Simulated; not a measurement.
All numbers below come from DFT PBE, scalar-relativistic, plane waves, PAW. All cells share a 420 eV cutoff and Γ-centred k meshes spaced at most about 0.3 Å⁻¹ (about 0.25 or finer for metals, 2π included). No spin polarisation.

Each guess is relaxed in cell and atoms at zero pressure, on a coarse mesh first where it starts far from rest and then on a converged one. The steps can't lower the symmetry of the start, but it can rise. Energies are static (0 K, no zero-point motion).

Two unrelaxed guesses for Sb3Pb:

A.

Space group Im-3m (No. 229). a = 6.225 Å, b = 6.225 Å, c = 6.225 Å, α = 90.00°, β = 90.00°, γ = 90.00°
```
atom  site  symmetry       x       y       z
  Sb    6b    4/mm.m  0.5000  0.0000  0.0000
  Pb    2a      m-3m  0.0000  0.0000  0.0000
```

B.

Space group Pm-3n (No. 223). a = 6.214 Å, b = 6.214 Å, c = 6.214 Å, α = 90.00°, β = 90.00°, γ = 90.00°
```
atom  site  symmetry       x       y       z
  Sb    6c     -4m.2  0.2500  0.0000  0.5000
  Pb    2a      m-3. 0.0000  0.0000  0.0000
```

Task: Where do they end, and which end is lower?

Result: A ends lower, by 209 meV/atom. A: Im-3m at 30.1 Å³/atom → Im-3m at 31.2 Å³/atom; B: Pm-3n at 30.0 Å³/atom → Pm-3n (A15 type) at 29.4 Å³/atom. Counting Sb atoms around Pb (those within 1.25 times the shortest such distance or 1.15 times the sum of covalent radii; the shortest distance is added where it is long for a bond), the end of A has Pb 6 and the end of B has Pb 12 from 3.4 Å. End of A. Conventional cell: a = 6.300 Å. Around Sb lie 2 Pb at 3.15 Å and 4 Sb at 3.15 Å; around Pb lie 6 Sb at 3.15 Å. End of B. Conventional cell: a = 6.170 Å. Sb has 2 Sb at 3.09 Å, 4 Pb at 3.45 Å and 8 Sb at 3.78 Å; around Pb lie 12 Sb at 3.45 Å.

Ends held by symmetry can be saddle points. Even the lowest of the cells shown lies +0.06 eV/atom against the elements. These runs have no spin–orbit coupling, which can matter for Pb and Sb. Some types were kept out of the candidates beforehand, so the set may lack a known form.
